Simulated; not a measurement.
## Calculated with an electronic-structure code: CdAs4, relaxation

Launch command:

```bash
dft run input.yaml --threads 2 --pin off --max-ram 4096MiB --backend cpu --events-out ev --progress --plain --runs-dir out
```

input.yaml:

```yaml
crystal:
  lattice:
    - [5.622614, -0.02022, -0.001369]
    - [2.832503, -5.898302, 0.021974]
    - [2.172475, 0.01435, -5.763466]
  atoms:
    - { symbol: Cd, position: [0.049996, 0.879361, 0.751835] }
    - { symbol: Cd, position: [0.941434, 0.129986, 0.242281] }
    - { symbol: As, position: [0.366565, 0.822935, 0.322204] }
    - { symbol: As, position: [0.814119, 0.817914, 0.179702] }
    - { symbol: As, position: [0.643235, 0.170829, 0.675839] }
    - { symbol: As, position: [0.187883, 0.178508, 0.814514] }
    - { symbol: As, position: [0.503411, 0.559748, 0.797692] }
    - { symbol: As, position: [0.94011, 0.558464, 0.68947] }
    - { symbol: As, position: [0.513392, 0.449588, 0.18707] }
    - { symbol: As, position: [0.049848, 0.446419, 0.305153] }
kpoints:
  mp_grid: { grid: [4, 3, 3], shift: [0.5, 0.5, 0.0] }
magnetization:
  spin_polarized: false
scf:
  occupations: { method: fermi_dirac }
  lower_state_search: "off"
hamiltonian:
  pseudopotentials: { kind: paw }
  xc: pbe
basis:
  ecutwfc: 420
  fft_grid_basis: typed
relax:
  max_steps: 80
  cell: { p_target: 0.0 }
  f_tol: 0.03
output:
  forces: true
  stress: true
  eigenvalues: true
  bader: false
  populations: true
  elf: true
  write_potential: true
  volumetric_format: npy
  dos:
    e_range: [-12, 8]
    de: 0.05
    projected: { site_lists: { As: [As], Cd: [Cd] } }
  write_density: true
checkpoint:
  read: saved_state
```

Origin of the cell: a cell with some sites substituted, so it need not be a known compound.

The smearing width isn't typed, so it takes its default of 0.1 eV.

The saved state is a converged single point of the same cell.

Steps («new basis» is an SCF on plane waves selected anew at the same cell):

```json
{"step": "1", "ΔF (meV/atom)": "0.0", "max force component (eV/Å)": "1.642", "P (GPa)": "26.21", "volume (Å³)": "190.79", "SCF iterations": "6", "step was": "accepted"}
{"step": "2", "ΔF (meV/atom)": "-320.2", "max force component (eV/Å)": "0.704", "P (GPa)": "10.23", "volume (Å³)": "217.32", "SCF iterations": "7", "step was": "accepted"}
{"step": "3", "ΔF (meV/atom)": "-414.2", "max force component (eV/Å)": "0.313", "P (GPa)": "4.04", "volume (Å³)": "235.61", "SCF iterations": "6", "step was": "accepted"}
{"step": "4", "ΔF (meV/atom)": "-440.8", "max force component (eV/Å)": "0.266", "P (GPa)": "1.45", "volume (Å³)": "246.19", "SCF iterations": "9", "step was": "accepted"}
{"step": "5", "ΔF (meV/atom)": "-446.4", "max force component (eV/Å)": "0.062", "P (GPa)": "-0.29", "volume (Å³)": "254.57", "SCF iterations": "9", "step was": "accepted"}
{"step": "6", "ΔF (meV/atom)": "-447.2", "max force component (eV/Å)": "0.032", "P (GPa)": "-0.01", "volume (Å³)": "253.23", "SCF iterations": "7", "step was": "accepted"}
{"step": "7", "ΔF (meV/atom)": "-447.3", "max force component (eV/Å)": "0.036", "P (GPa)": "0.04", "volume (Å³)": "252.85", "SCF iterations": "8", "step was": "accepted"}
{"step": "8", "ΔF (meV/atom)": "-447.3", "max force component (eV/Å)": "0.011", "P (GPa)": "-0.01", "volume (Å³)": "253.15", "SCF iterations": "8", "step was": "accepted"}
{"step": "9", "ΔF (meV/atom)": "-454.6", "max force component (eV/Å)": "0.011", "P (GPa)": "0.53", "volume (Å³)": "253.15", "SCF iterations": "9", "step was": "new basis"}
{"step": "10", "ΔF (meV/atom)": "-455.7", "max force component (eV/Å)": "0.033", "P (GPa)": "0.08", "volume (Å³)": "256.25", "SCF iterations": "7", "step was": "accepted"}
{"step": "11", "ΔF (meV/atom)": "-455.9", "max force component (eV/Å)": "0.014", "P (GPa)": "0.01", "volume (Å³)": "256.60", "SCF iterations": "8", "step was": "accepted"}
{"step": "12", "ΔF (meV/atom)": "-455.9", "max force component (eV/Å)": "0.007", "P (GPa)": "-0.01", "volume (Å³)": "256.73", "SCF iterations": "7", "step was": "accepted"}
{"step": "13", "ΔF (meV/atom)": "-456.0", "max force component (eV/Å)": "0.007", "P (GPa)": "-0.02", "volume (Å³)": "256.73", "SCF iterations": "7", "step was": "new basis"}
```

Step 1, with forces in eV/Å:

```xyz
10
Lattice="5.623 -0.020 -0.001 2.833 -5.898 0.022 2.172 0.014 -5.763" Properties=species:S:1:pos:R:3:forces:R:3 pbc="T T T" step=1
Cd    4.405   -5.177   -4.314    0.610    0.623   -0.179
Cd    6.188   -0.782   -1.395   -0.099    0.579   -0.071
As    5.092   -4.857   -1.839    0.680    0.413    0.374
As    7.285   -4.838   -1.019   -0.549    0.141   -0.596
As    5.569   -1.011   -3.892   -1.642   -1.516   -0.377
As    3.332   -1.045   -4.691    1.120   -0.532    0.817
As    6.149   -3.300   -4.586   -0.624    0.726   -0.329
As    8.366   -3.303   -3.963    0.602    0.555    0.022
As    4.566   -2.660   -1.069   -1.237   -0.660    0.043
As    2.208   -2.630   -1.749    1.140   -0.329    0.296
```

Step 2, with forces in eV/Å:

```xyz
10
Lattice="5.888 -0.024 -0.016 2.969 -6.144 0.017 2.289 0.015 -6.025" Properties=species:S:1:pos:R:3:forces:R:3 pbc="T T T" step=2
Cd    4.632   -5.385   -4.520    0.217    0.207   -0.061
Cd    6.482   -0.818   -1.472   -0.029    0.195   -0.022
As    5.365   -5.036   -1.909    0.014    0.202    0.040
As    7.612   -5.025   -1.113    0.020    0.052   -0.121
As    5.798   -1.100   -4.098   -0.280   -0.704    0.026
As    3.537   -1.110   -4.874    0.100   -0.273    0.139
As    6.463   -3.392   -4.824   -0.256    0.524   -0.178
As    8.763   -3.399   -4.150    0.244    0.434    0.021
As    4.734   -2.811   -1.120   -0.459   -0.378    0.049
As    2.366   -2.771   -1.832    0.428   -0.259    0.106
```

Step 3, with forces in eV/Å:

```xyz
10
Lattice="6.050 -0.031 -0.100 3.057 -6.264 -0.027 2.438 0.011 -6.273" Properties=species:S:1:pos:R:3:forces:R:3 pbc="T T T" step=3
Cd    4.829   -5.474   -4.749    0.094    0.110   -0.037
Cd    6.686   -0.858   -1.618   -0.001    0.090    0.001
As    5.545   -5.131   -2.051   -0.046    0.100    0.013
As    7.843   -5.137   -1.271    0.044    0.019   -0.029
As    6.007   -1.156   -4.319   -0.019   -0.313    0.030
As    3.711   -1.139   -5.097   -0.046   -0.124    0.037
As    6.716   -3.410   -5.120   -0.040    0.290   -0.078
As    9.063   -3.422   -4.406    0.019    0.294    0.040
As    4.855   -2.910   -1.212   -0.194   -0.240    0.045
As    2.487   -2.868   -1.943    0.189   -0.226   -0.021
```

Step 4, with forces in eV/Å:

```xyz
10
Lattice="6.119 -0.042 -0.277 3.102 -6.355 -0.140 2.647 -0.017 -6.473" Properties=species:S:1:pos:R:3:forces:R:3 pbc="T T T" step=4
Cd    5.036   -5.400   -4.997    0.055   -0.004   -0.040
Cd    6.814   -1.052   -1.857    0.000    0.111    0.028
As    5.633   -5.324   -2.209    0.015    0.147   -0.076
As    8.002   -5.359   -1.589   -0.013    0.111    0.062
As    6.240   -1.097   -4.641   -0.055   -0.266    0.096
As    3.873   -1.059   -5.267    0.003   -0.158   -0.058
As    6.940   -3.357   -5.456    0.077    0.193   -0.024
As    9.299   -3.368   -4.754   -0.082    0.168   -0.024
As    4.940   -3.083   -1.373   -0.181   -0.162    0.001
As    2.573   -3.056   -2.089    0.181   -0.140    0.035
```

Step 5, with forces in eV/Å:

```xyz
10
Lattice="6.155 -0.051 -0.280 3.130 -6.434 -0.123 2.664 -0.002 -6.575" Properties=species:S:1:pos:R:3:forces:R:3 pbc="T T T" step=5
Cd    4.950   -5.524   -5.148    0.006    0.044    0.016
Cd    7.002   -0.982   -1.774   -0.008   -0.038   -0.038
As    5.695   -5.301   -2.329   -0.004    0.017    0.013
As    8.059   -5.414   -1.636   -0.040   -0.018   -0.026
As    6.257   -1.207   -4.604    0.007   -0.025   -0.017
As    3.891   -1.090   -5.295    0.052    0.031    0.032
As    6.972   -3.409   -5.557    0.003    0.009    0.004
As    9.330   -3.394   -4.821   -0.030   -0.062   -0.037
As    4.981   -3.097   -1.388   -0.008   -0.002    0.014
As    2.621   -3.108   -2.118    0.021    0.044    0.039
```

Step 6, with forces in eV/Å:

```xyz
10
Lattice="6.154 -0.072 -0.264 3.151 -6.462 -0.117 2.647 -0.012 -6.518" Properties=species:S:1:pos:R:3:forces:R:3 pbc="T T T" step=6
Cd    4.972   -5.529   -5.106   -0.011   -0.032    0.012
Cd    6.982   -1.035   -1.748    0.011    0.030   -0.012
As    5.688   -5.330   -2.289    0.011   -0.023   -0.007
As    8.060   -5.455   -1.626   -0.009   -0.009    0.001
As    6.267   -1.235   -4.565   -0.011    0.026    0.007
As    3.896   -1.107   -5.229    0.008    0.007   -0.001
As    6.968   -3.443   -5.490    0.021    0.003    0.027
As    9.329   -3.447   -4.770   -0.020    0.031    0.023
As    4.987   -3.122   -1.365   -0.018   -0.004   -0.028
As    2.627   -3.116   -2.086    0.017   -0.030   -0.021
```

Step 7, with forces in eV/Å:

```xyz
10
Lattice="6.164 -0.077 -0.275 3.162 -6.475 -0.116 2.662 -0.008 -6.493" Properties=species:S:1:pos:R:3:forces:R:3 pbc="T T T" step=7
Cd    4.970   -5.537   -5.087   -0.001    0.008    0.000
Cd    7.021   -1.041   -1.752    0.001   -0.008   -0.001
As    5.712   -5.348   -2.290   -0.006   -0.004   -0.003
As    8.086   -5.490   -1.638   -0.015    0.022   -0.017
As    6.278   -1.231   -4.550    0.006    0.004    0.002
As    3.905   -1.088   -5.202    0.016   -0.022    0.018
As    6.988   -3.442   -5.468    0.030   -0.006   -0.032
As    9.352   -3.440   -4.766   -0.036    0.002   -0.007
As    5.002   -3.136   -1.372   -0.030    0.006    0.034
As    2.638   -3.139   -2.074    0.036   -0.002    0.006
```

Step 9, with forces in eV/Å:

```xyz
10
Lattice="6.162 -0.082 -0.268 3.166 -6.483 -0.110 2.653 -0.008 -6.494" Properties=species:S:1:pos:R:3:forces:R:3 pbc="T T T" step=9
Cd    4.953   -5.539   -5.099   -0.004   -0.011    0.003
Cd    7.031   -1.052   -1.730    0.004    0.011   -0.003
As    5.708   -5.351   -2.293   -0.003   -0.005    0.003
As    8.081   -5.499   -1.641    0.001    0.001   -0.008
As    6.277   -1.240   -4.536    0.003    0.005   -0.003
As    3.904   -1.092   -5.187   -0.002   -0.001    0.007
As    6.981   -3.450   -5.465    0.004   -0.003    0.000
As    9.342   -3.449   -4.758    0.001    0.004    0.001
As    5.003   -3.141   -1.364   -0.004    0.003    0.000
As    2.643   -3.142   -2.071   -0.001   -0.004   -0.001
```

Step 10, with forces in eV/Å:

```xyz
10
Lattice="6.182 -0.108 -0.324 3.203 -6.510 -0.156 2.719 -0.035 -6.565" Properties=species:S:1:pos:R:3:forces:R:3 pbc="T T T" step=10
Cd    5.078   -5.580   -5.176   -0.010    0.001   -0.008
Cd    7.028   -1.092   -1.826    0.011   -0.001    0.008
As    5.752   -5.398   -2.355    0.007    0.008    0.016
As    8.129   -5.540   -1.718    0.024    0.000    0.006
As    6.355   -1.273   -4.647   -0.007   -0.009   -0.016
As    3.978   -1.131   -5.283   -0.025    0.000   -0.006
As    7.071   -3.486   -5.583   -0.013    0.008    0.001
As    9.427   -3.506   -4.872    0.033   -0.021   -0.009
As    5.036   -3.185   -1.419    0.012   -0.008   -0.001
As    2.679   -3.165   -2.129   -0.032    0.021    0.009
```

Step 13, with forces in eV/Å:

```xyz
10
Lattice="6.195 -0.073 -0.340 3.173 -6.465 -0.168 2.740 -0.026 -6.598" Properties=species:S:1:pos:R:3:forces:R:3 pbc="T T T" step=13
Cd    5.099   -5.541   -5.189   -0.002   -0.002    0.007
Cd    7.012   -1.040   -1.873    0.003    0.002   -0.007
As    5.750   -5.353   -2.363   -0.003    0.004    0.004
As    8.128   -5.459   -1.719    0.000    0.006    0.001
As    6.361   -1.229   -4.699    0.003   -0.004   -0.004
As    3.982   -1.123   -5.343    0.000   -0.006   -0.001
As    7.085   -3.439   -5.628    0.001    0.003   -0.002
As    9.444   -3.454   -4.910   -0.003    0.000   -0.004
As    5.026   -3.143   -1.435   -0.001   -0.003    0.002
As    2.667   -3.128   -2.152    0.003    0.000    0.004
```

- Free energy lowered by: 456.0 meV/atom
- Volume change: 34.56 %
- Final pressure: -0.02 GPa
- Relaxation steps listed: 13
- Formation energy (elements under the same functional, gases as molecules, uncorrected): 0.021 eV/atom

Caveats: the k mesh is coarse if the cell is a metal.

The run took 700 s of wall time on 2 CPU thread(s) of a shared host, from a saved density.
